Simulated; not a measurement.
# InGaN2: the band gap up the ladder of functionals

The task here is to estimate one member of a computed series from the others.

Code: an electronic-structure code. PAW datasets, plane waves. These are computed values for a spin-unpolarised cell that may be hypothetical; none is a measurement.

### The structure to begin with

The cell was relaxed beforehand with r2SCAN.

It is tetragonal, I-42d (No. 122); conventional cell a = 4.771 Å, c = 9.365 Å, 13.32 Å³ an atom. Near Ga stand 4 N at 1.96 Å; near N stand 2 Ga at 1.96 Å and 2 In at 2.16 Å; near In stand 4 N at 2.16 Å.

The structure in full:

```cif
data_structure
_symmetry_space_group_name_H-M 'I-42d'
_symmetry_Int_Tables_number 122
_cell_length_a 4.7707
_cell_length_b 4.7707
_cell_length_c 9.3646
_cell_angle_alpha 90.000
_cell_angle_beta 90.000
_cell_angle_gamma 90.000
_cell_volume 213.14
loop_
_atom_site_label
_atom_site_type_symbol
_atom_site_symmetry_multiplicity
_atom_site_Wyckoff_symbol
_atom_site_fract_x
_atom_site_fract_y
_atom_site_fract_z
_atom_site_occupancy
Ga1 Ga 4 a 0.00000 0.00000 0.00000 1
N1 N 8 d 0.21374 0.25000 0.12500 1
In1 In 4 b 0.50000 0.50000 0.00000 1
```

Set-up of the first run:

Contents of input.yaml:

```yaml
crystal:
  lattice:
    - [-2.3853630551, 2.3853630551, 4.6822750871]
    - [2.3853630551, -2.3853630551, 4.6822750871]
    - [2.3853630551, 2.3853630551, -4.6822750871]
  atoms:
    - { symbol: Ga, position: [0.0, 0.0, 0.0] }
    - { symbol: "N", position: [0.375, 0.3387403034, 0.4637403034] }
    - { symbol: Ga, position: [0.75, 0.25, 0.5] }
    - { symbol: "N", position: [0.0887403034, 0.625, -0.0362596966] }
    - { symbol: In, position: [0.5, 0.5, 0.0] }
    - { symbol: "N", position: [0.875, 0.9112596966, 0.5362596966] }
    - { symbol: In, position: [0.25, 0.75, 0.5] }
    - { symbol: "N", position: [0.6612596966, 0.125, 0.0362596966] }
kpoints:
  mp_grid: { grid: [8, 8, 8] }
  band_path:
    path:
      - [[0.0, 0.0, 0.0], [1.39586809843e-17, -1.39586809843e-17, 0.5], [0.25, 0.25, 0.25], [4.247753883156e-18, 0.5, -4.247753883156e-18], [0.0, 0.0, 0.0], [0.5, 0.5, -0.5], [0.3148836294399, 0.6851163705601, -0.3148836294399]]
      - [[-0.3148836294399, 0.3148836294399, 0.3148836294399], [0.0, 0.0, 0.0]]
      - [[1.39586809843e-17, -1.39586809843e-17, 0.5], [-0.1297672588798, 0.1297672588798, 0.5]]
      - [[0.5, 0.5, -0.1297672588798], [0.5, 0.5, -0.5]]
    npoints: 10
hamiltonian:
  xc: pbe
scf:
  occupations: { method: fermi_dirac, width: 0.02 }
  n_extra_bands: 6
output:
  forces: true
  stress: true
  eigenvalues: true
```

On the command line:

```bash
$ dft run input.yaml --threads 4 --pin off --max-ram 6451MiB --backend cpu --events-out ev --progress --plain --runs-dir out
```

Among the steps run: PBE band path; Single point with r2SCAN; HSE06; Single point with PBE+SOC; PBE0 at the same geometry.

One table of the session follows, with a row left open; its other results are not shown here.

| level | gap (eV) |
| --- | --- |
| PBE | 0.45 |
| r2SCAN | ? |
| HSE06 | 1.50 |
| PBE+SOC | 0.45 |
| PBE0 | 2.15 |

Q: Estimate the row for r2SCAN from the others.

**Answer.** gap (eV): 0.77. In the column «gap (eV)» it lies between PBE+SOC (0.45) and HSE06 (1.50).

Meshes: PBE 8×8×8, r2SCAN 8×8×8, HSE06 4×4×4, PBE+SOC 8×8×8, PBE0 4×4×4

What this shows: The gap runs from 0.45 eV (PBE) to 2.15 eV (PBE0). Against HSE06, PBE is short by 1.05 eV, at 30 % of it, and r2SCAN 52 %. PBE0 lies 0.64 eV above HSE06, which differs from it by screening the long-range exchange.

Caveats from the session: Warnings in the runs' records: stress scf threshold loose, stress exchange threshold loose.

Cost: 5 timed runs behind this (inputs of 8 atoms) took 5.7 to 51 s of wall time each (median 24 s), on 4 threads of Intel Xeon 6975P-C (Granite Rapids). Among them: PBE band structure, 5.7 s; r2SCAN single point, 7 s; HSE06 single point, 50 s; PBE0 single point, 51 s. Each time covers all that its run computed. The hosts were shared with other jobs. The program was a development build.
